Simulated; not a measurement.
Here is an unrelaxed guess for BeSeO4.

Space group F-43m (No. 216). a = 6.521 Å, b = 6.521 Å, c = 6.521 Å, α = 90.00°, β = 90.00°, γ = 90.00°
| atom | site | symmetry | x | y | z |
| --- | --- | --- | --- | --- | --- |
| Be | 4c | -43m | 0.2500 | 0.2500 | 0.2500 |
| Se | 4a | -43m | 0.0000 | 0.0000 | 0.0000 |
| O | 16e | .3m | 0.8756 | 0.3756 | 0.1244 |

Level of theory: DFT PBE, scalar-relativistic, plane waves, PAW. Cutoff 420 eV; k points 4×4×4 on the computed 6-atom cell (Γ-centred); Gaussian smearing, width 0.10 eV; collinear spin from starting moments 0.0 0.0 1.0 1.0 1.0 1.0 μB.

Formation energies are uncorrected and refer to the elements' standard structures at the same level (O₂ as a molecule).

Question: What does a single point on this coarse mesh give?

Answer: The pressure is -7.9 GPa (it wants to contract), the largest force is 0.00 eV/Å, and the energy is +1.49 eV/atom against the elements. The shortest distance is 2.29 Å.

Question: Is it a good guess?

Answer: A fair one: relaxing gains under 0.1 eV/atom (the start's value is from the coarse mesh, so the gain is rough) in 17 ionic steps and ends at +1.45 eV/atom on the finer mesh. The symmetry stays F-43m (No. 216). The volume per atom shrinks by 12.9 %, from 11.6 to 10.1 Å³. The shortest distance goes from 2.29 Å (O–O) to 2.14 Å (O–O). Conventional cell: a = 6.228 Å. Be is surrounded by 12 O at 2.58 Å and 4 Se at 2.70 Å; around Se lie 12 O at 2.59 Å and 4 Be at 2.70 Å; O has 6 O at 2.14–2.26 Å, 3 Be at 2.58 Å and 3 Se at 2.59 Å.

The last run used collinear spin, a 10×10×10 mesh for its 6-atom cell and Gaussian smearing of 0.10 eV. The reference form of Se is held partly by dispersion forces, which this level lacks. Another magnetic order may lie lower. The relaxation can't lower the symmetry of the start, and the grade says only how near the guess is to its own end. Symmetry constrained the relaxation, so the result can be a saddle point. Another cell of BeSeO4 relaxed alike but without spin, in Cmmm, lies 2.41 eV/atom lower, so this cell isn't the stable form at this level.

Wall time of the runs with 6 atoms in the input, where recorded: PBE single point, 7.3 s; PBE cell relaxation (4 runs), 33 s to 4.3 min each. They ran on one thread of AMD EPYC 7R43 (Zen 3). Launch command: `dft run input.yaml --threads 1 --pin off --max-ram 2560MiB --backend cpu --events-out ev --progress --plain --runs-dir out`. The times give a sense of scale, and aren't a controlled comparison. The hosts were shared with other jobs. The program was a development build.
